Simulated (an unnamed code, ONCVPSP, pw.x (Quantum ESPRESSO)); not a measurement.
# Equation-of-state test of one ONCV potential (Ti)

titanium (Ti), optimised norm-conserving Vanderbilt (ONCV), made with ONCVPSP 4.0.1.1 (patched build) (LDA (Perdew-Wang 92), scalar-relativistic). Core [Ar], reference 3d2 4s2. Waves: 4s: rc 2.85 bohr, ncon 4, nbas 7, qcut 2.9 1/bohr, 2 projectors, debl 3.5 Ha; p scattering state at 0.32 Ha: rc 3.10 bohr, ncon 4, nbas 8, qcut 2.7 1/bohr, 2 projectors, debl 0.9 Ha; 3d: rc 1.90 bohr, ncon 4, nbas 8, qcut 9.6 1/bohr, 3 projectors, debl 1.8 Ha. Local part: polynomial inside 1.55 bohr (lpopt 5, dvloc0 0 Ha). Core correction: Teter function, fcfact 3.25, rcfact 1.7.

In the p channel the program set the typed energies aside and used 0.050, 0.950 Ha.

Atomic tests: cutoffs needed: 30 Ha and 34 Ha (the cutoffs (Ha) at which the residual kinetic energy of the hardest occupied pseudo-wave falls to 1 and 0.1 mHa per electron); ghost test: no bound ghost flagged; GHOST(+) flagged for s at 44.6 eV, p at 50.5 eV; configuration tests: 1 of 4 tests not solved or not reliable.

Crystal test: bcc Ti in pw.x 7.5, no spin, 15³ k-points, Fermi–Dirac smearing 0.01 Ry, cutoffs 80/320 Ry. The reference is all-electron LAPW (unnamed code) with the same functional, mesh and smearing; V0 and B0 come from Birch–Murnaghan fits to the pressures at five volumes. Errors are pseudo minus all-electron; Δ is the rms difference of the E(V) curves that follow from these fits, minima aligned, over ±6 % about the mean V0. Mesh and smearing are coarse, so the numbers serve the comparison and aren't converged zero-temperature values; the lattice is a test structure that the element need not adopt.

| V (Å³/atom) | P all-electron (GPa) | P pseudo (GPa) |
| --- | --- | --- |
| 15.124 | 6.96 | 26.06 |
| 15.522 | 3.47 | 21.30 |
| 15.920 | 0.34 | 17.01 |
| 16.318 | -2.48 | 13.12 |
| 16.716 | -5.00 | 9.61 |

All-electron: a0 = 3.173 Å (V0 = 15.97 Å³/atom), B0 = 117.6 GPa.

Pseudopotential: mean pressure error (GPa): +16.76. The pressure does not cross zero within the volumes sampled, so no fit is given. The largest radius (3.10 bohr) exceeds half the bond length (2.59 bohr), so the spheres overlap, which is one possible source of error among others. This is a poor potential for the solid. The generator flags a localised state at positive energy (s at 45 eV). Atomic configuration tests: 1 of 4 tests not solved or not reliable.

Task: At the middle volume, how do free energy and pressure move when the wave cutoff is lowered (ecutrho kept at four times it)?

Result:

```tsv
cutoff (Ry)	shift of F (meV/atom)	shift of P (GPa)
36	+2021.6	-59.10
48	+328.5	-17.85
64	+13.0	-1.34
```

The run at the middle volume (120 k-points, 6 iterations) took about 14 s on one core of a shared host (AMD EPYC 7R43 64-Core Processor, 256 threads, 1004 GiB, load 122).
